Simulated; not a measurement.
The calculation used DFT PBE, scalar-relativistic, plane waves, PAW. All cells share a 420 eV cutoff and Γ-centred k meshes spaced about 0.3 Å⁻¹ or finer (0.25 for metals, 2π included). Collinear spin where magnetic atoms keep a moment.

Temperature and zero-point effects are left out.

Two forms of MgFe3O were relaxed alike.

A. (ferromagnetic moments up to 2.7 μB)

Space group P4/mmm (No. 123). a = 2.947 Å, b = 2.947 Å, c = 6.827 Å, α = 90.00°, β = 90.00°, γ = 90.00°
```tsv
atom	site	symmetry	x	y	z
Mg	1a	4/mmm	0.0000	0.0000	0.0000
Fe	2h	4mm	0.5000	0.5000	0.6909
Fe	1b	4/mmm	0.0000	0.0000	0.5000
O	1c	4/mmm	0.5000	0.5000	0.0000
```

B. (ferromagnetic moments up to 2.7 μB)

Space group P4/nmm:1 (No. 129). a = 2.938 Å, b = 2.938 Å, c = 13.177 Å, α = 90.00°, β = 90.00°, γ = 90.00°
| atom | site | symmetry | x | y | z |
| --- | --- | --- | --- | --- | --- |
| Mg | 2c | 4mm | 0.0000 | 0.5000 | 0.9142 |
| Fe | 2c | 4mm | 0.0000 | 0.5000 | 0.2436 |
| Fe | 2c | 4mm | 0.5000 | 0.0000 | 0.3407 |
| Fe | 2c | 4mm | 0.0000 | 0.5000 | 0.4476 |
| O | 2c | 4mm | 0.5000 | 0.0000 | 0.9199 |

Question: Which is lower in energy, and by how much?

Answer: B is lower, by 201 meV/atom. A has space group P4/mmm (No. 123), 11.9 Å³/atom and no gap on its mesh; B has space group P4/nmm (No. 129), 11.4 Å³/atom and no gap. The denser one is the lower, and pressure would at first widen the difference. In A, around Mg lie 4 O at 2.08 Å, 4 Mg at 2.95 Å, 8 Fe at 2.97 Å and 2 Fe at 3.41 Å; around Fe on a site of symmetry 4mm lie 1 O at 2.11 Å, 4 Fe at 2.46 Å, 1 Fe at 2.61 Å, 4 Fe at 2.95 Å and 4 Mg at 2.97 Å; around O lie 4 Mg at 2.08 Å and 2 Fe at 2.11 Å; 1 more site not described. In B, Mg is surrounded by 5 O at 2.08–2.19 Å, 8 Mg at 2.94–3.07 Å, 4 Fe at 2.94 Å and 1 Fe at 3.36 Å; around Fe on its first site lie 1 O at 2.15 Å, 4 Fe at 2.44 Å, 1 Fe at 2.69 Å, 4 Fe at 2.94 Å and 4 Mg at 2.94 Å; around O lie 5 Mg at 2.08–2.19 Å and 1 Fe at 2.15 Å; 2 more sites not described. Both come from trial cells of a structure search, whose lowest cell (P4/mmm, 11.2 Å³/atom) lies 73 meV/atom below the lower of the two.

No Hubbard U is applied to the 3d shell of Fe. The magnetic state reached may not be the lowest. Cells relaxed within their symmetry can be saddle points. Some candidate types were left out of the draw beforehand, so a known form may be missing.

Timing: 3 of the runs behind this (PBE cell relaxation; inputs of 5 to 15 atoms) took 5.4 to 20 min of wall time each, on one thread of Intel Xeon Platinum 8375C (Ice Lake). Launch command: `dft run input.yaml --threads 1 --pin off --max-ram 2560MiB --backend cpu --events-out ev --progress --plain --runs-dir out`. The hosts were shared, so the times are rough. The program was a development build.
